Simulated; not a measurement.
Theory: DFT PBE, scalar-relativistic, plane waves, PAW. Settings: cutoff 420 eV, Γ-centred meshes spaced at most about 0.3 Å⁻¹, and about 0.25 Å⁻¹ or finer for metals (2π included), Gaussian smearing. No spin polarisation.

Each guess is relaxed in cell and atoms at zero pressure, on a coarse mesh first where it starts far from rest and then on a converged one. The steps can't lower the symmetry of the start, but it can rise. Energies are static (0 K, no zero-point motion).

Two unrelaxed guesses for Y₂Si₃O:

A.

Space group P-6m2 (No. 187). a = 4.112 Å, b = 4.112 Å, c = 8.957 Å, α = 90.00°, β = 90.00°, γ = 120.00°
```json
{"atom": "Y", "site": "2h", "symmetry": "3m.", "x": "0.3333", "y": "0.6667", "z": "0.2517"}
{"atom": "Si", "site": "1f", "symmetry": "-6m2", "x": "0.6667", "y": "0.3333", "z": "0.5000"}
{"atom": "Si", "site": "1a", "symmetry": "-6m2", "x": "0.0000", "y": "0.0000", "z": "0.0000"}
{"atom": "Si", "site": "1b", "symmetry": "-6m2", "x": "0.0000", "y": "0.0000", "z": "0.5000"}
{"atom": "O", "site": "1e", "symmetry": "-6m2", "x": "0.6667", "y": "0.3333", "z": "0.0000"}
```

B.

Space group P-3m1 (No. 164). a = 4.314 Å, b = 4.314 Å, c = 6.863 Å, α = 90.00°, β = 90.00°, γ = 120.00°
```csv
atom,site,symmetry,x,y,z
Y,2d,3m.,0.6667,0.3333,0.7473
Si,2d,3m.,0.6667,0.3333,0.3521
Si,1b,-3m.,0.0000,0.0000,0.5000
O,1a,-3m.,0.0000,0.0000,0.0000
```

Question: Where do they end, and which end is lower?

Answer: B ends lower, by 194 meV/atom. A: P-6m2 at 21.9 Å³/atom → P-6m2 at 17.8 Å³/atom; B: P-3m1 at 18.4 Å³/atom → P-3m1 at 17.2 Å³/atom. Counting Si or Y atoms around O (for each partner element, those within 1.25 times its shortest distance or 1.15 times the sum of covalent radii, where it is the nearest in units of that sum or under 1.3), the end of A has O 9 and the end of B has O 6. The end of A and the end of B both hold Si–Si nets. End of A. Conventional cell: a = 3.963 Å, c = 7.857 Å. Y is surrounded by 3 O at 3.00 Å and 9 Si at 3.00–3.03 Å; around Si on its first site lie 3 Si at 2.29 Å and 6 Y at 3.03 Å; O is surrounded by 3 Si at 2.29 Å and 6 Y at 3.00 Å; 2 more sites not described. End of B. Conventional cell: a = 4.036 Å, c = 7.324 Å. Y has 3 O at 2.67 Å, 4 Si at 2.90–3.00 Å, 3 Si at 3.32 Å and 3 Y at 3.49 Å; Si on a site of symmetry 3m has 3 Si at 2.42 Å, 3 Si at 2.66 Å and 4 Y at 2.90–3.00 Å; O has 6 Y at 2.67 Å; 1 more site not described.

Cells without such a test can be saddle points. Shaken at random and relaxed again, the end of B falls into a cell with space group C2/m (No. 12), 255 meV/atom lower and the lowest form computed, so it is a saddle point or a shallow minimum. Some candidate types were left out of the draw beforehand, so a known form may be missing.
